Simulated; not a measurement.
This is a relaxation of cell and atoms with the program on an ordered 8-atom cell of AlBSb2 on the zincblende lattice (I-42d); the level of theory is PBE. It starts from a guessed cell.

The input:
```yaml
crystal:
  lattice:
    - [-2.7652191143, 2.7652191143, 5.5304382286]
    - [2.7652191143, -2.7652191143, 5.5304382286]
    - [2.7652191143, 2.7652191143, -5.5304382286]
  atoms:
    - { symbol: B, position: [0.0, 0.0, 0.0] }
    - { symbol: Sb, position: [0.375, 0.375, 0.5] }
    - { symbol: B, position: [0.75, 0.25, 0.5] }
    - { symbol: Sb, position: [0.125, 0.625, 0.0] }
    - { symbol: Al, position: [0.5, 0.5, 0.0] }
    - { symbol: Sb, position: [0.875, 0.875, 0.5] }
    - { symbol: Al, position: [0.25, 0.75, 0.5] }
    - { symbol: Sb, position: [0.625, 0.125, 0.0] }
kpoints:
  mp_grid: { grid: [6, 6, 6] }
hamiltonian:
  xc: pbe
scf:
  occupations: { method: fermi_dirac, width: 0.02 }
relax:
  f_tol: 0.005
  cell: {}
```

Run as `dft run input.yaml --threads 4 --pin off --max-ram 6451MiB --backend cpu --events-out ev --progress --plain --runs-dir out`. It took 35 s on 4 threads of Arm Neoverse V1, with other jobs on the host; peak host memory 0.57 GiB.

Question: What does the program print?

Answer: Abridged output:
```
Pseudopotential: B, paw, valence charge 3, recommended cutoff 420 eV (normal)
Pseudopotential: Sb, paw, valence charge 15, recommended cutoff 420 eV (normal)
Pseudopotential: Al, paw, valence charge 3, recommended cutoff 420 eV (normal)
Functional definition: PBE
  parameter kappa = 0.804
  parameter beta = 0.06672455060314922
  exchange = pbe_x(kappa = kappa, mu = beta*pi^2/3)
  correlation = pbe_c(beta = beta)
Crystal: 8 atoms, lattice volume = 169.153 Å³
Basis set: ecut = 420 eV, 3371 PW (Γ)
Bands: 44, of which v1, the nominal top of the filled ones, is band 36 counted from 1 (35 counted from 0)
Symmetry: 8 space group operations
Space group: I-42d (ITA 122)
k-points: 30 of 216 (time reversal used)
SCF 1 converged in 7 iterations: F = -27320.187208 eV  dr2 = 2.43e-8
relax step 1: F+E_penalty+E_count = -27320.18720772 eV  max|allowed force component| = 4.143e0 eV/Å  Δτ_max = 0.0000 Å  P = +14.363 GPa  Ω = 169.153 Å³
SCF 2 converged in 7 iterations: F = -27322.841261 eV  dr2 = 6.03e-8
relax step 2: F+E_penalty+E_count = -27322.84126058 eV  max|allowed force component| = 1.130e0 eV/Å  Δτ_max = 0.1962 Å  P = +4.264 GPa  Ω = 180.486 Å³
SCF 3 converged in 6 iterations: F = -27323.160656 eV  dr2 = 6.10e-7
relax step 3: F+E_penalty+E_count = -27323.16065578 eV  max|allowed force component| = 1.469e-1 eV/Å  Δτ_max = 0.0812 Å  P = +0.860 GPa  Ω = 186.836 Å³
SCF 4 converged in 5 iterations: F = -27323.192390 eV  dr2 = 2.83e-7
relax step 4: F+E_penalty+E_count = -27323.19238973 eV  max|allowed force component| = 2.742e-2 eV/Å  Δτ_max = 0.0082 Å  P = +0.060 GPa  Ω = 189.192 Å³
SCF 5 converged in 4 iterations: F = -27323.192652 eV  dr2 = 3.83e-8
relax step 5: F+E_penalty+E_count = -27323.19265239 eV  max|allowed force component| = 2.411e-3 eV/Å  Δτ_max = 0.0025 Å  P = +0.023 GPa  Ω = 189.303 Å³
SCF 6 converged in 6 iterations: F = -27323.202953 eV  dr2 = 3.27e-11
relax step 6: F+E_penalty+E_count = -27323.20295323 eV  max|allowed force component| = 1.924e-3 eV/Å  Δτ_max = 0.0000 Å  P = +0.065 GPa  Ω = 189.303 Å³  (SCF on a basis re-selected at this cell)
SCF 7 converged in 5 iterations: F = -27323.202941 eV  dr2 = 1.48e-9
relax step 7: F+E_penalty+E_count = -27323.20294101 eV  max|allowed force component| = 1.622e-3 eV/Å  Δτ_max = 0.0000 Å  P = -0.002 GPa  Ω = 189.483 Å³
SCF 8 converged in 5 iterations: F = -27323.203006 eV  dr2 = 7.94e-11
relax step 8: F+E_penalty+E_count = -27323.20300644 eV  max|allowed force component| = 1.623e-3 eV/Å  Δτ_max = 0.0000 Å  P = -0.002 GPa  Ω = 189.483 Å³  (SCF on a basis re-selected at this cell)
SCF converged after 5 iterations
Free energy (F): -27323.203006 eV
Fermi energy:    8.235197 eV
--- Per-component energies (eV) ---
  E_band       = -741.975915
  E_kinetic    = 962.759357
  E_local      = -7355.910458
  E_nonlocal   = 1501.148092
  E_hartree    = 3335.114293
  E_xc         = -692.794402
  E_vxc        = -513.461985
  E_paw        = -19402.455837
  E_vpaw       = -2006.739208
  E_ewald      = -5671.064037
--- Forces (eV/Å), atoms counted from 1 ---
  atom   1  B       0.00000      0.00000      0.00000
  atom   2  Sb      0.00162      0.00000      0.00000
  atom   3  B       0.00000      0.00000      0.00000
  atom   4  Sb      0.00000      0.00162      0.00000
  atom   5  Al      0.00000      0.00000      0.00000
  atom   6  Sb    -0.00162      0.00000      0.00000
  atom   7  Al      0.00000      0.00000      0.00000
  atom   8  Sb      0.00000    -0.00162      0.00000
--- Stress (GPa, compression-positive) ---
       -0.002871       0.000000       0.000000
        0.000000      -0.002871       0.000000
        0.000000       0.000000      -0.000191
  P = ⅓ Tr σ = -0.0020 GPa (-0.020 kbar)
--- Relaxed structure (6 steps of the walk, 6 accepted, 2 SCFs on fresh bases) ---
  F+E_penalty+E_count = -27323.20300644 eV   max|allowed force component| = 1.623e-3 eV/Å
  cell:  # Å, volume = 189.4834 Å³
    - [-2.908366, 2.908366, 5.600323]
    - [2.908366, -2.908366, 5.600323]
    - [2.908366, 2.908366, -5.600323]
  atoms:
    - { symbol: B, position: [0.000000, 0.000000, 0.000000] }
    - { symbol: Sb, position: [0.375000, 0.322899, 0.447899] }
    - { symbol: B, position: [0.750000, 0.250000, 0.500000] }
    - { symbol: Sb, position: [0.072899, 0.625000, -0.052101] }
    - { symbol: Al, position: [0.500000, 0.500000, 0.000000] }
    - { symbol: Sb, position: [0.875000, 0.927101, 0.552101] }
    - { symbol: Al, position: [0.250000, 0.750000, 0.500000] }
    - { symbol: Sb, position: [0.677101, 0.125000, 0.052101] }
```
Only the leading digits can be foreseen; the rest is this run's record.

The walk took 6 steps, besides SCFs solved again on a fresh basis, and changed the volume by +12.0 %. The last SCF, on a fresh basis, lies 377 meV an atom below the first. At the end: it is tetragonal, I-42d (No. 122); a = 5.817 Å, c = 11.201 Å in the conventional setting, 23.69 Å³ an atom. B has 4 Sb at 2.32 Å; Sb has 2 B at 2.32 Å and 2 Al at 2.68 Å; Al has 4 Sb at 2.68 Å.

Spin-unpolarised throughout. Whether this structure exists isn't addressed.
